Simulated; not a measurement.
Level of theory: DFT PBE, scalar-relativistic, plane waves, PAW. Settings: cutoff 420 eV, Γ-centred meshes spaced at most about 0.3 Å⁻¹, and about 0.25 Å⁻¹ or finer for metals (2π included), Gaussian smearing. No spin polarisation.

Temperature and zero-point effects are left out.

Compare these two cells of TiOsC4N4, each relaxed at this level.

1.

```yaml
crystal:
  lattice:
    - [7.43669, 0.00000, 0.00000]
    - [0.00000, 7.43669, 0.00000]
    - [0.00000, 0.00000, 2.95712]
  atoms:
    - { symbol: Ti, position: [0.00000, 0.00000, 0.00000] }
    - { symbol: Os, position: [0.50000, 0.50000, 0.00000] }
    - { symbol: C, position: [0.20246, 0.79754, 0.00000] }
    - { symbol: C, position: [0.79754, 0.20246, 0.00000] }
    - { symbol: C, position: [0.20246, 0.20246, 0.00000] }
    - { symbol: C, position: [0.79754, 0.79754, 0.00000] }
    - { symbol: N, position: [0.31461, 0.68539, 0.00000] }
    - { symbol: N, position: [0.68539, 0.31461, 0.00000] }
    - { symbol: N, position: [0.31461, 0.31461, 0.00000] }
    - { symbol: N, position: [0.68539, 0.68539, 0.00000] }
```

2.

```yaml
crystal:
  lattice:
    - [5.93786, 0.00000, 0.00000]
    - [0.00000, 5.93786, 0.00000]
    - [0.00000, 0.00000, 5.93786]
  atoms:
    - { symbol: Ti, position: [0.00000, 0.00000, 0.00000] }
    - { symbol: Os, position: [0.50000, 0.50000, 0.50000] }
    - { symbol: C, position: [0.19867, 0.19867, 0.19867] }
    - { symbol: C, position: [0.19867, 0.80133, 0.80133] }
    - { symbol: C, position: [0.80133, 0.19867, 0.80133] }
    - { symbol: C, position: [0.80133, 0.80133, 0.19867] }
    - { symbol: N, position: [0.31514, 0.31514, 0.31514] }
    - { symbol: N, position: [0.31514, 0.68486, 0.68486] }
    - { symbol: N, position: [0.68486, 0.31514, 0.68486] }
    - { symbol: N, position: [0.68486, 0.68486, 0.31514] }
```

**Question.** Which form is favoured at zero pressure, and by what margin per atom?

**Answer.** Cell 1 is lower, by 176 meV/atom. Cell 1 has space group P4/mmm (No. 123), 16.4 Å³/atom and no gap on its mesh; cell 2 has space group P-43m (No. 215), 20.9 Å³/atom and no gap. The shortest distance is 1.18 Å (C–N) in cell 1 and 1.20 Å (C–N) in cell 2. The denser one is the lower, and pressure would at first widen the difference. Even the lower one lies +0.44 eV/atom against the reference forms of the elements (uncorrected), so neither is stable at this level. In cell 1, Ti has 4 C at 2.13 Å; Os is surrounded by 4 N at 1.95 Å; around C lie 1 N at 1.18 Å and 1 Ti at 2.13 Å; around N lie 1 C at 1.18 Å and 1 Os at 1.95 Å. In cell 2, around Ti lie 4 C at 2.04 Å; Os has 4 N at 1.90 Å; C is surrounded by 1 N at 1.20 Å and 1 Ti at 2.04 Å; N has 1 C at 1.20 Å and 1 Os at 1.90 Å. Both come from invented guesses. The lowest form computed isn't among them: it has space group P-43m (No. 215), 19.7 Å³/atom and lies 231 meV/atom below the best shown.

Spin–orbit coupling, which can matter for Os, is left out. Cells relaxed within their symmetry can be saddle points. Some candidate types were left out of the draw beforehand, so a known form may be missing.
